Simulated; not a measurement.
The calculation used an electronic-structure code, DFT PBE, scalar-relativistic, plane waves, PAW. Cutoff 420 eV, Γ-centred meshes of about 0.25 Å⁻¹ or finer for metals and 0.3 Å⁻¹ for insulators (2π included), Gaussian smearing. No spin polarisation.

Structures of Cu₃B, relaxed with PBE:

#1. Space group P-3m1 (No. 164), trigonal, a = 3.619 Å, c = 4.142 Å. Cu on a site of symmetry -3m is surrounded by 2 B at 2.07 Å and 6 Cu at 2.53 Å; Cu on a site of symmetry 3m has 3 B at 2.19 Å and 6 Cu at 2.46–2.53 Å; B has 8 Cu at 2.07–2.19 Å.

#2. Space group P-6m2 (No. 187), hexagonal, a = 2.596 Å, c = 7.263 Å. Cu on a site of symmetry -6m2 is surrounded by 12 Cu at 2.60–2.61 Å; Cu on a site of symmetry 3m is surrounded by 3 B at 2.12 Å and 9 Cu at 2.60–2.61 Å; B has 6 Cu at 2.12 Å and 6 B at 2.60 Å.

#3. Space group P-31m (No. 162), trigonal, a = 4.478 Å, c = 5.076 Å. Around Cu lie 2 B at 2.09 Å and 9 Cu at 2.56–2.65 Å; B is surrounded by 6 Cu at 2.09 Å and 3 B at 2.59 Å.

With PBE the energies per atom relative to #1 are: #2 −47 meV, #3 −16 meV.

Task: What do the differences become with r2SCAN (500 eV) at these PBE geometries?

Result: The order stays #2 < #3 < #1.

| cell | group | coarse PBE screen (meV/atom, to 10) | PBE, fine mesh (meV/atom) | r2SCAN at the PBE cell (meV/atom) | r2SCAN pressure (GPa) | gap PBE (eV) | gap r2SCAN (eV) |
| --- | --- | --- | --- | --- | --- | --- | --- |
| #1 | P-3m1 | 0 | 0 | 0 | -4.3 | 0.00 | 0.00 |
| #2 | P-6m2 | -40 | -47 | -39 | -5.2 | 0.00 | 0.00 |
| #3 | P-31m | -30 | -16 | -11 | -4.8 | 0.00 | 0.00 |

Energies count from #1, gaps are read on the mesh, and pressure is positive in compression.

Even the lowest cell shown lies +0.29 eV/atom against the elements' standard structures at this level. For metals, differences of a few meV/atom aren't resolved. #2 has imaginary phonons (to 84i cm⁻¹), so it is a saddle point at this level. Other cells relaxed within their symmetry can be saddle points.

Wall-clock times, where recorded: r2SCAN single point (3 runs, 4 to 8 atoms), 63 s to 2.3 min each on one thread; PBE cell relaxation (3 runs, 4 to 8 atoms), 2.2 to 10 min each on one thread; PBE phonon run, 24 min on 3 threads. They ran on Intel Xeon at 2.5 GHz (Skylake/Cascade Lake). Launch command of the longest: `dft run input.yaml --threads 3 --pin off --max-ram 7680MiB --backend cpu --events-out ev --progress --plain --runs-dir out`. This isn't a like-for-like benchmark. The hosts were shared, so the times are rough. The program was a development build.
